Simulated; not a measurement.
All numbers below come from an electronic-structure code, DFT PBE, scalar-relativistic, plane waves, PAW. Cutoff 420 eV, Γ-centred meshes of about 0.25 Å⁻¹ or finer for metals and 0.3 Å⁻¹ for insulators (2π included), Gaussian smearing. No spin polarisation.

Relaxed structures of Ge₄MoPt, with energies over the first row. Coordination counts Ge atoms around Mo and Pt (those within 1.25 times the shortest such distance or 1.15 times the sum of covalent radii).

```
#    form                            sites  V (Å³/atom)  coordination  ΔE (meV/atom)
1  P2_1/m  Ge 2e, 2e, 2e, 2e; Mo 2e; Pt 2e         17.1    Mo 9, Pt 6              0
2  I4/mmm              Ge 8g; Mo 2a; Pt 2b         17.8    Mo 8, Pt 8             75
3  P4/mmm          Ge 2g, 2h; Mo 1a; Pt 1d         16.3  Mo 10, Pt 10            107
4    P2/m          Ge 2n, 2m; Mo 1a; Pt 1h         18.3    Mo 6, Pt 6            110
5   P-3m1          Ge 2d, 2d; Mo 1b; Pt 1a         17.2    Mo 6, Pt 6            138
```

A further structure, relaxed alike:

```
Ge Mo Pt
1.0
    -2.99385    2.99385    2.85560
     2.99385   -2.99385    2.85560
     2.99385    2.99385   -2.85560
Ge Mo Pt
4 1 1
Direct
  0.90074 0.40074 0.80149
  0.59926 0.09926 0.19851
  0.09926 0.90074 0.50000
  0.40074 0.59926 0.50000
  0.00000 0.00000 0.00000
  0.50000 0.50000 0.00000
```

**Question.** Place it among the others.

**Answer.** It falls between rows 1 and 2, 35 meV/atom above row 1, with space group I422 (No. 97) and 17.1 Å³/atom. Counting Ge atoms around Mo and Pt, this cell has Mo 8, Pt 8 and row 1 has Mo 9, Pt 6. This cell and row 1 both hold Ge–Ge pairs. Ge has 1 Ge at 2.55 Å, 2 Mo at 2.69 Å and 2 Pt at 2.69 Å; around Mo lie 8 Ge at 2.69 Å and 2 Pt at 2.86 Å; around Pt lie 8 Ge at 2.69 Å and 2 Mo at 2.86 Å.

For metals, differences of a few meV/atom aren't resolved. Spin–orbit coupling, which can matter for Pt, is left out. Trial moments fell under 0.15 μB along the way in P2_1/m, I422, I4/mmm, P4/mmm, P2/m and P-3m1; another start might hold them. With atoms moved at random, row 1 came back. Row 2, row 3, row 4, row 5 and the further cell had no clear such test and can be saddle points.

Wall-clock times, where recorded: PBE single point (6 runs, 6 to 12 atoms), 20 s to 1.8 min each on one thread; PBE cell relaxation (6 runs, 6 to 12 atoms), 1.8 to 6.8 min each on one thread; PBE phonon run, 46 min on 3 threads. They ran on Intel Xeon at 2.7 GHz. Launch command of the longest: `dft run input.yaml --threads 3 --pin off --max-ram 7680MiB --backend cpu --events-out ev --progress --plain --runs-dir out`. The times give a sense of scale, and aren't a controlled comparison. The hosts were shared, and the program was a development build.
